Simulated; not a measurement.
LaF$_{3}$: reading a single point

```yaml
crystal:
  lattice:
    - [2.65743, -5.13547, 0.00000]
    - [2.65743, -1.88017, -4.77892]
    - [6.29086, 0.00000, 0.00000]
  atoms:
    - { symbol: F, position: [0.38000, 0.75000, 0.75000] }
    - { symbol: F, position: [0.12000, 0.38000, 0.75000] }
    - { symbol: F, position: [0.75000, 0.12000, 0.75000] }
    - { symbol: F, position: [0.62000, 0.25000, 0.25000] }
    - { symbol: F, position: [0.88000, 0.62000, 0.25000] }
    - { symbol: F, position: [0.25000, 0.88000, 0.25000] }
    - { symbol: La, position: [0.00000, 0.00000, 0.00000] }
    - { symbol: La, position: [0.50000, 0.50000, 0.50000] }
```

Level: PBE, no spin polarisation; 420 eV; 6×6×6 Γ-centred mesh; fermi-dirac occupations (width 0.018 eV); the program, fixed geometry.

(1) Is it stable against the elements?

(2) What is the band gap?

(3) How is the charge shared?

(4) Describe some of the short contacts.

Origin: a known structure type with other elements, at an estimated volume, so it need not be a known compound. Caveats: f levels without a U or exact exchange are poorly placed.

Results:

(1) -3.98 eV an atom against the elements' usual phases (free molecules for gases, crystals otherwise, with no correction for O₂ or N₂), so it is bound against them; other compounds may still compete. Relaxing would lower it.

(2) The gap is 7.20 eV, direct at the points sampled.

(3) Bader charges in e: La +2.30, F -0.77. In the mean La gives up most and F takes most.

(4) F–La at 2.26 Å: least valence density 0.50 e/Å³ and ELF 0.18 there. These are pseudo-fields; inside the PAW spheres they differ from the all-electron ones.

The run behind this (8 atoms in its input) took 70 s (wall time) on one thread (processor not recorded). The program was a development build.
